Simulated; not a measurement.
**SbAs: levels along high-symmetry lines**

```xyz
2
Lattice="0.0000 3.2750 3.2750 3.2750 0.0000 3.2750 3.2750 3.2750 0.0000" Properties=species:S:1:pos:R:3 pbc="T T T"
As    0.0000    0.0000    0.0000
Sb    1.6375    1.6375    1.6375
```

Atom numbers follow the list: As1, Sb2.

The structure comes from a relaxation in the same program, started in the zincblende type, and has space group F-43m. Whether it is a known phase or the ground state wasn't checked.

Spin–orbit coupling is left out, though it moves levels of the heavy atoms by tenths of an eV or more.

Level of theory: DFT, PBE, all-electron LAPW, scalar-relativistic.

Numerical set-up: a Γ-centred 9×9×9 k mesh, Fermi–Dirac smearing of 0.05 eV, basis error target 0.25 meV/atom, no spin polarisation.

Points in fractions of the reciprocal vectors of this cell: Γ (0, 0, 0), X (-0.5, -0.5, 0), U (-0.375, -0.375, 0.25), K (-0.375, 0, 0.375), L (0, 0, 0.5), W (-0.5, -0.25, 0.25). The path joins them by straight lines in the order Γ–X–U–K–Γ–L–W–X; legs that retrace an earlier one aren't tabulated. Energies are in eV from the Fermi level.

(1) Metal or insulator at this level of theory?

(2) Tabulate bands 20 to 26, counted from the lowest band of the run, along the path.

## Answers

(1) No gap opens: metallic or semimetallic.

(2) 
| k (1/Å) | point | band 20 | band 21 | band 22 | band 23 | band 24 | band 25 | band 26 |
| --- | --- | --- | --- | --- | --- | --- | --- | --- |
| 0.00 | Γ | -5.67 | -1.86 | -1.86 | -1.86 | 0.71 | 0.71 | 0.71 |
| 0.24 |  | -6.26 | -2.29 | -2.29 | -1.31 | 0.34 | 1.34 | 1.34 |
| 0.48 |  | -7.45 | -2.97 | -2.97 | -0.48 | -0.23 | 2.60 | 2.60 |
| 0.72 |  | -8.65 | -3.45 | -3.45 | -0.55 | -0.26 | 3.90 | 3.90 |
| 0.96 | X | -9.37 | -3.61 | -3.61 | -0.58 | -0.38 | 4.58 | 4.58 |
| 1.04 |  | -9.36 | -3.69 | -3.60 | -0.52 | -0.28 | 4.45 | 4.51 |
| 1.13 |  | -9.35 | -3.86 | -3.55 | -0.48 | 0.10 | 4.14 | 4.30 |
| 1.21 |  | -9.32 | -4.05 | -3.47 | -0.46 | 0.67 | 3.77 | 4.00 |
| 1.30 | U | -9.24 | -4.19 | -3.36 | -0.46 | 1.29 | 3.42 | 3.64 |
| 1.45 |  | -9.19 | -4.18 | -3.44 | -0.16 | 1.49 | 2.91 | 3.45 |
| 1.59 |  | -9.16 | -4.14 | -3.56 | 0.21 | 1.40 | 2.61 | 3.33 |
| 1.74 |  | -9.19 | -4.18 | -3.44 | -0.16 | 1.49 | 2.91 | 3.45 |
| 1.89 | K | -9.24 | -4.19 | -3.36 | -0.46 | 1.29 | 3.42 | 3.64 |
| 2.14 |  | -8.65 | -4.13 | -2.90 | -0.65 | 2.15 | 2.49 | 2.70 |
| 2.39 |  | -7.57 | -3.40 | -2.37 | -1.14 | 1.43 | 1.53 | 2.42 |
| 2.65 |  | -6.33 | -2.40 | -1.99 | -1.63 | 0.86 | 0.92 | 1.42 |
| 2.90 | Γ | -5.67 | -1.86 | -1.86 | -1.86 | 0.71 | 0.71 | 0.71 |
| 3.11 |  | -6.14 | -2.03 | -2.03 | -1.85 | 0.95 | 0.95 | 0.98 |
| 3.32 |  | -7.13 | -2.35 | -2.35 | -2.04 | 1.42 | 1.42 | 1.97 |
| 3.53 |  | -8.09 | -2.60 | -2.60 | -2.28 | 1.72 | 1.72 | 3.36 |
| 3.73 | L | -8.52 | -2.68 | -2.68 | -2.38 | 1.80 | 1.80 | 4.20 |
| 3.90 |  | -8.60 | -3.43 | -2.80 | -1.51 | 1.70 | 2.06 | 3.92 |
| 4.07 |  | -8.83 | -3.98 | -3.13 | -0.58 | 1.55 | 2.69 | 3.35 |
| 4.24 |  | -9.16 | -4.14 | -3.56 | 0.21 | 1.40 | 2.61 | 3.33 |
| 4.41 | W | -9.35 | -3.96 | -3.94 | 0.84 | 1.00 | 2.50 | 3.24 |
| 4.53 |  | -9.35 | -3.92 | -3.90 | 0.61 | 0.63 | 2.93 | 3.49 |
| 4.65 |  | -9.36 | -3.80 | -3.79 | 0.04 | 0.15 | 3.68 | 4.00 |
| 4.77 |  | -9.36 | -3.67 | -3.67 | -0.41 | -0.23 | 4.32 | 4.42 |
| 4.89 | X | -9.37 | -3.61 | -3.61 | -0.58 | -0.38 | 4.58 | 4.58 |

Time and hardware: the run behind this (2 atoms in its input) took 48 s on one thread (processor not recorded). The program was a development build.
